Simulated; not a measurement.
An ordered 8-atom cell of In₃GaN₄ on the zincblende lattice (R3m), relaxed with r2SCAN. It is trigonal, R3m (No. 160); conventional cell a = 3.446 Å, c = 33.940 Å, 14.54 Å³ an atom. Around Ga lie 4 N at 1.92–2.07 Å; around In lie 4 N at 2.14–2.18 Å; around In lie 4 N at 2.14–2.15 Å; around In lie 4 N at 2.13–2.15 Å; around N lie 3 Ga at 2.07 Å and 1 In at 2.18 Å; around N lie 4 In at 2.14–2.15 Å; around N lie 1 Ga at 1.92 Å and 3 In at 2.13 Å.

3 runs of a plane-wave code on this cell differ in the functional (and in the settings that go with it). Levels are in eV from each run's valence top; v1 is the last filled band, c1 the first empty one.

Run A, mean stress 0.0 GPa (compression positive):
```
point     v2     v1    c1    c2
    Γ   0.00   0.00  0.13  2.56
    T  -0.08  -0.08  1.44  1.54
   H₂  -1.85  -1.65  5.25  5.42
```

Run B, mean stress -1.1 GPa (compression positive):
```
point     v2     v1    c1    c2
    Γ   0.00   0.00  0.79  3.32
    T  -0.08  -0.08  2.05  2.20
   H₂  -1.95  -1.76  5.94  6.14
```

Run C, mean stress +4.3 GPa (compression positive):
```
point     v2     v1    c1    c2
    Γ  -0.10   0.00  0.00  2.21
    T  -0.07  -0.07  1.18  1.27
   H₂  -1.81  -1.61  4.83  4.98
```

**Question.** Match the runs to PBE, r2SCAN, HSE06.

**Answer.** A is r2SCAN, B is HSE06, C is PBE. In order of the gap: PBE 0, r2SCAN 0.13, HSE06 0.79 eV. The stress vanishes for r2SCAN, which relaxed the cell.

Spin-unpolarised throughout. Whether this structure exists isn't addressed.

Spin-orbit coupling is left out, which matters wherever the heavy atoms make up the band edges.

The stress of a hybrid is loosely converged in these runs.

Wall-clock times with 8 atoms in the input: PBE band structure, 14 s; r2SCAN single point, 32 s; PBE relaxation, 80 s; r2SCAN relaxation, 2.3 min; HSE06 single point, 8 min. They ran on 4 threads of Arm Neoverse V2. Launch command: `dft run input.yaml --threads 4 --pin off --max-ram 6451MiB --backend cpu --events-out ev --progress --plain --runs-dir out`. The times give a sense of scale, and aren't a controlled comparison. The hosts were shared, and the program was a development build.
